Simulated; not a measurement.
This is a single-point calculation with a plane-wave code on InGa3N4, ordered on the zincblende lattice (R3m) with 8 atoms a cell; the level of theory is HSE06. Cell and atoms come from a relaxation with r2SCAN.

input.yaml:
```yaml
crystal:
  lattice:
    - [1.6316718802, 0.9420461993, 10.7459637884]
    - [-1.6316718802, 0.9420461993, 10.7459637884]
    - [0.0, -1.8840923986, 10.7459637884]
  atoms:
    - { symbol: Ga, position: [0.9966840778, -0.0033159222, -0.0033159222] }
    - { symbol: Ga, position: [0.2503029764, 0.2503029764, 0.2503029764] }
    - { symbol: Ga, position: [0.5038372653, 0.5038372653, 0.5038372653] }
    - { symbol: In, position: [0.7504677569, 0.7504677569, 0.7504677569] }
    - { symbol: "N", position: [0.3105737452, 0.3105737452, 0.3105737452] }
    - { symbol: "N", position: [0.5641521034, 0.5641521034, 0.5641521034] }
    - { symbol: "N", position: [0.8178180728, 0.8178180728, 0.8178180728] }
    - { symbol: "N", position: [0.0561640021, 0.0561640021, 0.0561640021] }
kpoints:
  mp_grid: { grid: [6, 6, 6] }
  band_path:
    path:
      - [0.0, 0.0, 0.0]
      - [-0.5, -0.5, -0.5]
      - [-0.5, -0.1717901154, -0.8282098846]
      - [-0.1717901154, 0.1717901154, -0.5]
      - [0.0, 0.0, -0.5]
      - [0.0, 0.3358950577, -0.3358950577]
      - [-0.3358950577, 0.0, -0.6641049423]
      - [-0.5, 0.0, -0.5]
    npoints: 1
hamiltonian:
  xc: hse06
scf:
  occupations: { method: fixed }
  n_extra_bands: 6
output:
  forces: true
  stress: true
  eigenvalues: true
  write_density: true
  write_potential: true
  elf: true
  volumetric_format: npy
```

Command: `dft run input.yaml --threads 4 --pin off --max-ram 6451MiB --backend cpu --events-out ev --progress --plain --runs-dir out`.

**Question.** What wall time did it need on 4 threads of Arm Neoverse V1 (shared host), and how much host memory at the peak?

**Answer.** About 6 min, with a peak of 5.2 GiB.

Main lines of the log:
```
Functional definition: HSE06
Crystal: 8 atoms, lattice volume = 99.106 Å³
Basis set: ecut = 420 eV, 1973 PW (Γ), FFT grids on a1−a2, a2, −a2+a3
Bands: 42, of which v1, the nominal top of the filled ones, is band 36 counted from 1 (35 counted from 0)
Symmetry: 6 space group operations
Space group: R3m (ITA 160)
k-points: 32 of 216 (time reversal used)
Exchange kernel: α = 0.2500, screened, ω = 0.2079 Å⁻¹, Wigner–Seitz truncation, v(0) = 1045.0343 eV·Å³, q-mesh 6×6×6
preconditioner: auto → none  [insulator: Δε(μ)=1.676 eV  ℏωp=31.6 eV]
hybrid outer 1: dexx = +3.786e-2 eV, tail = 1.05e-4 eV
hybrid outer 2: dexx = +2.345e-6 eV, tail = 5.63e-8 eV, Δε = 3.22e-3 eV, ΔF = 7.51e-3 eV/Å
hybrid outer 3: dexx = +1.400e-9 eV, tail = 2.39e-9 eV, Δε = 1.05e-4 eV, ΔF = 2.85e-4 eV/Å
NSCF: frozen V_eff on 8 k-points
hybrid SCF converged: 3 outer / 17 inner (+5 warm-up)
Free energy (F): -18490.067290 eV
Fermi energy:    9.197367 eV
--- Per-component energies (eV) ---
  E_band       = -169.654495
  E_kinetic    = 1113.777524
  E_local      = -7230.805018
  E_nonlocal   = 1838.976488
  E_hartree    = 3251.415929
  E_xc         = -528.915985
  E_vxc        = -460.497825
  E_exx        = -231.693100
  E_paw        = -10558.123124
  E_vpaw       = -1470.550642
  E_ewald      = -6145.459583
  E_core_change = 0.759380
--- Forces (eV/Å), atoms counted from 1 ---
  atom   1  Ga      0.00000      0.00000    -0.01757
  atom   2  Ga      0.00000      0.00000      0.01378
  atom   3  Ga      0.00000      0.00000      0.01991
  atom   4  In      0.00000      0.00000    -0.09197
  atom   5  N       0.00000      0.00000    -0.00926
  atom   6  N       0.00000      0.00000    -0.01524
  atom   7  N       0.00000      0.00000    -0.11836
  atom   8  N       0.00000      0.00000      0.21873
--- Stress (GPa, compression-positive) ---
       -0.440032       0.000000       0.000000
        0.000000      -0.440032       0.000000
        0.000000       0.000000      -0.656701
  P = ⅓ Tr σ = -0.5123 GPa (-5.123 kbar)
```

The file bands.tsv (bands near the Fermi energy, numbered from 0, rounded):
```tsv
# k_distance	band_31	band_32	band_33	band_34	band_35	band_36	band_37	band_38	band_39
# fermi_ev = 9.197367
# [0, 0, 0] at k_distance = 0.000000
# [-0.5, -0.5, -0.5] at k_distance = 0.292351
# [-0.5, -0.1717901154, -0.8282098846] at k_distance = 1.556210
# [-0.1717901154, 0.1717901154, -0.5] at k_distance = 1.754084
# [0, 0, -0.5] at k_distance = 2.415607
# [0, 0.3358950577, -0.3358950577] at k_distance = 3.069690
# [-0.3358950577, 0, -0.6641049423] at k_distance = 3.265338
# [-0.5, 0, -0.5] at k_distance = 3.897268
# levels_relative_to = fermi_ev
0.000	-0.744	-0.744	-0.380	0.000	0.000	1.713	4.313	4.591	5.244
0.292	-1.145	-0.652	-0.652	-0.026	-0.026	2.659	3.343	5.003	5.239
1.556	-3.828	-2.636	-2.578	-2.264	-2.217	5.896	6.536	6.883	7.419
1.754	-3.828	-2.636	-2.578	-2.264	-2.217	5.896	6.536	6.883	7.419
2.416	-2.709	-2.247	-2.107	-1.740	-1.189	4.422	4.780	5.677	6.266
3.070	-3.814	-2.713	-2.516	-2.314	-2.159	5.897	6.573	6.827	7.403
3.265	-3.814	-2.713	-2.516	-2.314	-2.159	5.897	6.573	6.827	7.403
3.897	-3.094	-2.445	-2.031	-1.354	-1.074	3.866	5.044	5.835	6.083
```
In order the rows are Γ, T, H₂, H₀, L, S₀, S₂, F.

Planar averages along the third cell vector, from rho_z.tsv and v_z.tsv (valence density with its augmentation; electrostatic potential energy of an electron, of which only differences have a meaning):
```tsv
z (Å)	ρ (e/Å³)	v_es (eV)
0.00	0.865	5.11
0.45	0.788	5.41
0.91	0.676	5.63
1.36	0.627	5.70
1.82	0.679	5.72
2.27	0.781	5.73
2.73	0.831	5.77
3.18	0.776	5.83
3.64	0.672	5.81
4.09	0.621	5.69
4.55	0.672	5.54
5.00	0.783	5.38
5.45	0.857	5.24
5.91	0.831	5.14
6.36	0.743	4.98
6.82	0.672	4.74
7.27	0.652	4.53
7.73	0.660	4.39
8.18	0.666	4.37
8.64	0.658	4.45
9.09	0.652	4.53
9.55	0.677	4.58
10.00	0.753	4.68
10.46	0.842	4.85
```

With HSE06 the gap is 1.71 eV and direct, at Γ. The gap is the least over the mesh and the extra points. The mean pressure at these positions is -0.5 GPa, compression counted positive. (The program warns that its thresholds are loose for a hybrid's stress.) The largest force is 0.22 eV/Å.

Spin-unpolarised throughout. Whether this structure exists isn't addressed.

No spin-orbit coupling is included; it can move band edges with weight on the heavy atoms by tenths of an eV.
